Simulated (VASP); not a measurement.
# Settings for PbTe: ion-clamped dielectric tensor

PbTe, Fm-3m (no. 225), 2 atoms in the cell. LDA, ion-clamped dielectric tensor and Born charges; PAW potentials Pb_d, Te (LDA set). VASP 6.6.1.

Wanted: ion-clamped dielectric constant, mean within 1 %; Born charges within 0.02 e.

Geometry: relaxed with this functional.

POSCAR:
```
TePb
1.0
    0.0000000000      3.1928441766      3.1928441766
    3.1928441766      0.0000000000      3.1928441766
    3.1928441766      3.1928441766      0.0000000000
Pb Te
1 1
Direct
    0.0000000000      0.0000000000      0.0000000000
    0.5000000000      0.5000000000      0.5000000000
```

The series start from k mesh: 8x8x8; Plane-wave cutoff (eV): 310; SCF threshold (eV): 1e-8; Precision mode: Accurate. Each series keeps the choices made before it, and each single choice may use up half of a tolerance.

## k mesh

| k mesh | Ion-clamped dielectric constant, mean | Born charges, largest deviation (e) |
|---|---|---|
| 4x4x4 | 57.08 | 0.880 |
| 6x6x6 | 37.34 | 0.386 |
| 8x8x8 | 35.27 | 0.144 |
| 10x10x10 | 33.78 | 0.089 |
| 14x14x14 | 33.17 | 0.012 |
| 16x16x16 (reference) | 33.15 | 0.000 |

Chosen: 16x16x16; the next looser run is off by more than half of the tolerance, so convergence isn't shown beyond this value.

## Plane-wave cutoff (eV)

| Plane-wave cutoff (eV) | Ion-clamped dielectric constant, mean | Born charges, largest deviation (e) | Time (s) |
|---|---|---|---|
| 190 | 32.84 | 0.091 | 237 |
| 240 | 33.17 | 0.015 | 393 |
| 280 | 33.17 | 0.003 | 665 |
| 310 | 33.15 | 0.000 | 837 |
| 380 (reference) | 33.13 | 0.000 | 898 |

Chosen: 280, the loosest value from which every tighter one stays within half of the tolerance.

## SCF threshold (eV)

| SCF threshold (eV) | Ion-clamped dielectric constant, mean | Born charges, largest deviation (e) | Time (s) |
|---|---|---|---|
| 1e-6 | 33.16 | 0.001 | 573 |
| 1e-7 | 33.17 | 0.000 | 688 |
| 1e-8 (reference) | 33.17 | 0.000 | 665 |

Chosen: 1e-6.

## All choices together

| Input | Ion-clamped dielectric constant, mean | Born charges, largest deviation (e) |
|---|---|---|
| program defaults, k mesh 4x4x4 (naive) | 57.65 | 0.877 |
| chosen settings | 33.16 | 0.002 |
| reference settings throughout | 33.13 | 0.000 |

The chosen settings stay within the tolerance of the reference run, but the reference itself isn't shown to be converged in: k mesh.

## The input

INCAR:
```
SYSTEM = TePb
ALGO = Normal
EDIFF = 1E-6
ENCUT = 280
GGA = CA
ISMEAR = 0
KPAR = 2
LASPH = .TRUE.
LCHARG = .FALSE.
LEPSILON = .TRUE.
LREAL = .FALSE.
LWAVE = .FALSE.
NELM = 120
PREC = Accurate
SIGMA = 0.02
```

KPOINTS:
```
Automatic mesh
0
Gamma
  16 16 16
  0 0 0
```

Commands:
```
cat potpaw_LDA.64/Pb_d/POTCAR potpaw_LDA.64/Te/POTCAR > POTCAR
mpirun -np 2 vasp_std > vasp.out
```

Limits: there is no spin-orbit coupling, which changes the gap and with it the response; the cell was relaxed beforehand at a higher cutoff and on a dense mesh; whether these settings would do for relaxing it wasn't tried.

The chosen input took VASP 6.6.1 573 s on 2 cores (AMD EPYC 7R43 (Zen 3)), a shared host.

## An input that fails: one k point for a small cell

It runs to its end, but against the unchanged starting input it is off by 86 % in the ion-clamped dielectric constant, mean, 4.477 e in the Born charges.

k mesh: 8 × 8 × 8 becomes 1 × 1 × 1.

Changes against the starting input:
```
- KPAR = 2
+ KPAR = 1
```
